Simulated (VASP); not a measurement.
A VASP 6.6.1 single-point calculation on GeSe

INCAR

```
LASPH = .TRUE.
NBANDS = 17
ENCUT = 300
LWAVE = .FALSE.
ISMEAR = -1
IBRION = -1
ISIF = 2
LREAL = .FALSE.
NELM = 83
SIGMA = 0.02
NSW = 0
EDIFF = 1E-7
METAGGA = MS2
LCHARG = .FALSE.
PREC = Single
```

KPOINTS

```
KPOINTS created by Atomic Simulation Environment
0
Gamma
8 8 8
0 0 0
```

POSCAR

```
Ge Se
 1.0000000000000000
    -0.0000000000000000    2.8108905654226368    2.8108905654226368
     2.8108905654226368    0.0000000000000000    2.8108905654226368
     2.8108905654226368    2.8108905654226368   -0.0000000000000000
 Ge  Se
   1   1
Cartesian
 -0.0000000000000000 -0.0000000000000000  0.0000000000000000
  2.8108905654226368  2.8108905654226368  2.8108905654226368
```

The recommended PBE PAW datasets give the neutral cell 20 valence electrons.

Command

```
mpirun -np 1 vasp_std
```

OSZICAR

```
N       E                     dE             d eps       ncg     rms          rms(c)
DAV:   1     0.675896745439E+02    0.67590E+02   -0.69372E+03  1100   0.163E+03
DAV:   2    -0.138745652435E+02   -0.81464E+02   -0.78557E+02  1107   0.304E+02
DAV:   3    -0.215189137801E+02   -0.76443E+01   -0.76164E+01  1160   0.691E+01
DAV:   4    -0.216437584229E+02   -0.12484E+00   -0.12481E+00  1198   0.885E+00
DAV:   5    -0.216450842875E+02   -0.13259E-02   -0.13258E-02  1201   0.104E+00    0.498E+00
DAV:   6    -0.105148489316E+02    0.11130E+02   -0.51327E+00  1161   0.225E+01    0.181E+00
DAV:   7    -0.104550094447E+02    0.59839E-01   -0.14938E-01  1214   0.316E+00    0.105E+00
DAV:   8    -0.104627082042E+02   -0.76988E-02   -0.44537E-02  1219   0.232E+00    0.612E-01
DAV:   9    -0.104670860619E+02   -0.43779E-02   -0.76012E-03  1149   0.937E-01    0.115E-01
DAV:  10    -0.104663917334E+02    0.69433E-03   -0.25319E-03  1330   0.595E-01    0.364E-02
...
DAV:  16    -0.104661125924E+02   -0.70520E-05   -0.49624E-08   604   0.155E-03    0.328E-03
DAV:  17    -0.104661165340E+02   -0.39417E-05   -0.36284E-09   552   0.376E-04    0.290E-03
DAV:  18    -0.104661191704E+02   -0.26364E-05   -0.74892E-09   547   0.632E-04    0.245E-03
DAV:  19    -0.104661204123E+02   -0.12419E-05   -0.22946E-09   543   0.352E-04    0.221E-03
DAV:  20    -0.104661220173E+02   -0.16051E-05   -0.29571E-09   524   0.369E-04    0.187E-03
DAV:  21    -0.104661272507E+02   -0.52334E-05   -0.33015E-08   522   0.130E-03    0.664E-04
DAV:  22    -0.104661296875E+02   -0.24368E-05   -0.11904E-08   514   0.754E-04    0.114E-04
DAV:  23    -0.104661300485E+02   -0.36095E-06   -0.73446E-10   510   0.218E-04    0.433E-05
DAV:  24    -0.104661300394E+02    0.90758E-08   -0.51237E-11   508   0.796E-05
   1 F= -.10466130E+02 E0= -.10465957E+02  d E =-.346099E-03
```

From OUTCAR

```
k-points           NKPTS =     29   k-points in BZ     NKDIM =     29   number of bands    NBANDS=     17

   NELECT =      20.0000    total number of electrons

   dimension x,y,z NGX =    24 NGY =   24 NGZ =   24
   dimension x,y,z NGXF=    24 NGYF=   24 NGZF=   24

  energy-cutoff  :      300.00
  volume of cell :       44.42
      direct lattice vectors                 reciprocal lattice vectors
     0.000000000  2.810890565  2.810890565    -0.177879568  0.177879568  0.177879568
     2.810890565  0.000000000  2.810890565     0.177879568 -0.177879568  0.177879568
     2.810890565  2.810890565  0.000000000     0.177879568  0.177879568 -0.177879568

 k-points in reciprocal lattice and weights: KPOINTS created by Atomic Simulation Env
   0.00000000  0.00000000  0.00000000       0.002
   0.12500000  0.00000000  0.00000000       0.016
   0.25000000  0.00000000  0.00000000       0.016
   0.37500000  0.00000000  0.00000000       0.016
   0.50000000  0.00000000  0.00000000       0.008
   0.12500000  0.12500000  0.00000000       0.012
   0.25000000  0.12500000  0.00000000       0.047
   0.37500000  0.12500000  0.00000000       0.047
   ...

 E-fermi :   5.2437

 k-point     1 :       0.0000    0.0000    0.0000
  band No.  band energies     occupation
      1     -20.2528      2.00000
      2     -20.2528      2.00000
      3     -20.2349      2.00000
      4     -20.2346      2.00000
      5     -20.2346      2.00000
      6     -10.0689      2.00000
      7      -0.3389      2.00000
      8       2.7147      2.00000
      9       2.7147      2.00000
     10       2.7166      2.00000
     11       9.2763      0.00000
     12       9.2763      0.00000
     13       9.2786      0.00000
     14      11.1973      0.00000
     15      11.1987      0.00000
     16      11.1987      0.00000
     17      13.6691      0.00000

 k-point     2 :       0.1250    0.0000    0.0000
  band No.  band energies     occupation
      1     -20.2532      2.00000
      2     -20.2531      2.00000
      3     -20.2343      2.00000
      4     -20.2341      2.00000
      5     -20.2340      2.00000
      6      -9.9138      2.00000
      7      -1.1272      2.00000
      8       2.7232      2.00000
      9       2.7248      2.00000
     10       3.2416      2.00000
     11       8.4706      0.00000
     12       8.4725      0.00000
     13       8.5066      0.00000
     14      11.1848      0.00000
     15      11.6200      0.00000
     16      11.6211      0.00000
     17      14.8610      0.00000

 k-point     3 :       0.2500    0.0000    0.0000
  band No.  band energies     occupation
      1     -20.2533      2.00000
      2     -20.2531      2.00000
      3     -20.2338      2.00000
      4     -20.2323      2.00000
      5     -20.2322      2.00000
      6      -9.4803      2.00000
      7      -2.5879      2.00000
      8       2.7724      2.00000
      9       2.7738      2.00000
     10       4.0074      2.00000
     11       7.1767      0.00000
     12       7.1787      0.00000
     13       7.2140      0.00000
     14      11.6997      0.00000
     15      12.7897      0.00000
     16      12.7906      0.00000
     17      17.3657      0.00000

 ...

  Total       -0.7081431     -0.7081431     -0.7081431      0.0000000      0.0000000      0.0000000
  in kB      -25.5428779    -25.5428779    -25.5428779      0.0000000      0.0000000      0.0000000
  external PRESSURE =     -25.5428779 kB  Pullay stress =       0.0000000 kB

 POSITION                                       TOTAL-FORCE (eV/Angst)
 -----------------------------------------------------------------------------------
      0.00000      0.00000      0.00000        -0.000000      0.000000     -0.000000
      2.81089      2.81089      2.81089         0.000000     -0.000000      0.000000
 -----------------------------------------------------------------------------------
    total drift:                               -0.000000      0.000000     -0.000000

  FREE ENERGIE OF THE ION-ELECTRON SYSTEM (eV)
  ---------------------------------------------------
  free  energy   TOTEN  =       -10.4661300394 eV

  energy  without entropy=      -10.4657839409  energy(sigma->0) =      -10.46595699
```

It converged. Results: gap between bands v and c on the k mesh 0.05 eV; least direct gap on the k mesh 0.05 eV; pressure -2.6 GPa. Band v is the last that the valence electrons fill when counted band by band, and c is the next.

On sound settings PBE gives a gap of 0.13 eV on its mesh and a pressure of 1.3 GPa for the intended cell.

The run took about 36 s on one core of a shared host (Intel Xeon Platinum 8488C) and held 0.12 GiB at most.
